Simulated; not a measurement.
Relaxing an invented Ti2C5 structure

Method: DFT PBE, scalar-relativistic, plane waves, PAW. Cutoff 420 eV, Gaussian smearing, Γ-centred meshes. Cell and atoms relax first on a coarse mesh, the cell is then made exact in the group found at 0.06 to 0.08 Å, and last on a converged mesh; the steps can't lower the symmetry of their start. No spin polarisation.

The guess for Ti2C5 was proposed by analogy with related compounds (P-1, No. 2). Its size is a guess.

```
Ti C
1.0
     2.54492    0.00000    0.00000
     0.00000    4.37727    0.00000
     0.00000    0.00000    7.12579
Ti C
2 5
Direct
  0.75000 0.25000 0.26000
  0.25000 0.75000 0.74000
  0.25000 0.08330 0.00000
  0.25000 0.41670 0.00000
  0.75000 0.91670 0.00000
  0.75000 0.58330 0.00000
  0.00000 0.00000 0.50000
```

Formation energies are uncorrected and refer to the elements' standard structures at the same level.

Question: Which structure results?

Answer: The symmetry goes from P-1 (No. 2) to C2/m (No. 12). The volume per atom shrinks by 11.1 %, from 11.3 to 10.1 Å³. The shortest distance goes from 1.46 Å (C–C) to 1.47 Å (C–C). The end is written in a standard setting, so origin, axes and order of atoms can differ from the start's. Conventional cell: a = 12.532 Å, b = 2.636 Å, c = 4.339 Å, β = 100.2°. Around Ti lie 2 C at 1.96 Å, 3 C at 2.33–2.40 Å, 2 Ti at 2.64 Å, 3 C at 2.80–2.89 Å and 2 Ti at 2.91–3.00 Å; C on a site of symmetry m is surrounded by 3 C at 1.47–1.52 Å and 3 Ti at 2.33–2.40 Å; around C on a second site of symmetry m lie 3 C at 1.47–1.48 Å; around C on a site of symmetry 2/m lie 4 Ti at 1.96 Å.

```
Ti C
1.0
     6.26586   -1.31790    0.00000
     6.26586    1.31790    0.00000
    -0.76554    0.00000    4.27061
Ti C
2 5
Direct
  0.58132 0.58132 0.79870
  0.41868 0.41868 0.20130
  0.24353 0.24353 0.91238
  0.25045 0.25045 0.57864
  0.75647 0.75647 0.08762
  0.74955 0.74955 0.42136
  0.00000 0.00000 0.00000
```

Question: How does it come out in energy, and is it a metal?

Answer:

| Quantity | Value |
| --- | --- |
| Formation energy | +0.21 eV/atom |
| Gap on the 12×8×6 mesh of the 7-atom cell | 0 eV (a metal) |

The separate elements lie lower, so it is unstable against them.

The last run used Gaussian smearing of 0.10 eV. The reference form of C is held partly by dispersion forces, which this level lacks. A later test with randomly moved atoms came back to the same energy, though modes that don't fit the test's cell weren't probed. Another cell of the same search, in P-3m1, lies 44 meV/atom lower, so this cell isn't the stable form at this level.

Wall-clock times with 7 atoms in the input, where recorded: PBE single point, 30 s; PBE cell relaxation (3 runs), 85 s to 6.8 min each. They ran on one thread of Intel Xeon Platinum 8259CL (Skylake/Cascade Lake). Launch command: `dft run input.yaml --threads 1 --pin off --max-ram 2560MiB --backend cpu --events-out ev --progress --plain --runs-dir out`. This isn't a like-for-like benchmark. The hosts were shared, and the program was a development build.
